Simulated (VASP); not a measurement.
# CrO₂: DFT+U with U raised in steps, by symmetry

CrO₂, Cmcm (no. 63), 6 atoms in the cell. LDA, DFT+U, U raised in steps; PAW potentials Cr_pv, O (LDA set).

| Symmetry (ISYM) | U at once less U in steps (meV/atom) | Gap with U at once (eV) | Time (s) |
|---|---|---|---|
| 0 | 0.0 | 0.89 | 702 |
| 2 | 0.0 | 0.89 | 480 |

Limits: One magnetic order was run, so the gaps needn't be those of the ground state; other fillings of the same shell may lie lower.

## Input of the first row

INCAR.step1:
```
  ALGO = Normal
  AMIX = 0.2
  AMIX_MAG = 0.8
  BMIX = 1E-4
  BMIX_MAG = 1E-4
  EDIFF = 1E-6
  ENCUT = 520
  GGA = CA
  ISMEAR = 0
  ISPIN = 2
  ISYM = 0
  LASPH = T
  LCHARG = T
  LDAU = T
  LDAUJ = 0 0
  LDAUL = 2 -1
  LDAUPRINT = 1
  LDAUTYPE = 2
  LDAUU = 0 0
  LMAXMIX = 4
  LORBIT = 11
  LREAL = F
  LWAVE = T
  MAGMOM = 4 4 0 0 0 0
  NELM = 200
  PREC = Accurate
  SIGMA = 0.05
  VOSKOWN = 1
```

INCAR.step2, as INCAR.step1 but for:
```
- LDAUU = 0 0
+ ICHARG = 1
+ ISTART = 1
+ LDAUU = 1 0
```

INCAR.step3, as INCAR.step2 but for:
```
- LDAUU = 1 0
+ LDAUU = 2 0
```

INCAR.step4 to INCAR.step7 change the same tag again: LDAUU = 3 0, 4 0, 5 0, 6 0.

INCAR.step8, as INCAR.step7 but for:
```
- ICHARG = 1
- ISTART = 1
- LCHARG = T
- LWAVE = T
+ LCHARG = F
+ LWAVE = F
```

KPOINTS:
```
k-points
0
Gamma
  8 8 2
```

POSCAR:
```
CrO2
1.0
    1.4318600000     -2.6135190000      0.0000000000
    1.4318600000      2.6135190000      0.0000000000
    0.0000000000      0.0000000000     10.7884890000
Cr O
2 4
Direct
    0.0000000000      0.0000000000      0.5000000000
    0.0000000000      0.0000000000      0.0000000000
    0.3359030000      0.6640970000      0.5891990000
    0.3359030000      0.6640970000      0.9108010000
    0.6640970000      0.3359030000      0.4108010000
    0.6640970000      0.3359030000      0.0891990000
```

Commands (each step's output is kept before the next begins):
```
cat potpaw_LDA.64/Cr_pv/POTCAR potpaw_LDA.64/O/POTCAR > POTCAR
cp INCAR.step1 INCAR
mpirun -np 4 vasp_std > vasp.out
cp INCAR.step2 INCAR
mpirun -np 4 vasp_std > vasp.out
cp INCAR.step3 INCAR
mpirun -np 4 vasp_std > vasp.out
cp INCAR.step4 INCAR
mpirun -np 4 vasp_std > vasp.out
cp INCAR.step5 INCAR
mpirun -np 4 vasp_std > vasp.out
cp INCAR.step6 INCAR
mpirun -np 4 vasp_std > vasp.out
cp INCAR.step7 INCAR
mpirun -np 4 vasp_std > vasp.out
rm WAVECAR CHGCAR CHG
cp INCAR.step8 INCAR
mpirun -np 4 vasp_std > vasp.out
```

Changes of the last row against the first:
```
(all steps)
- ISYM = 0
+ ISYM = 2
```

VASP 6.6.1 took 702 s on 4 cores (AMD EPYC 9R45 (Zen 5)), a shared host.
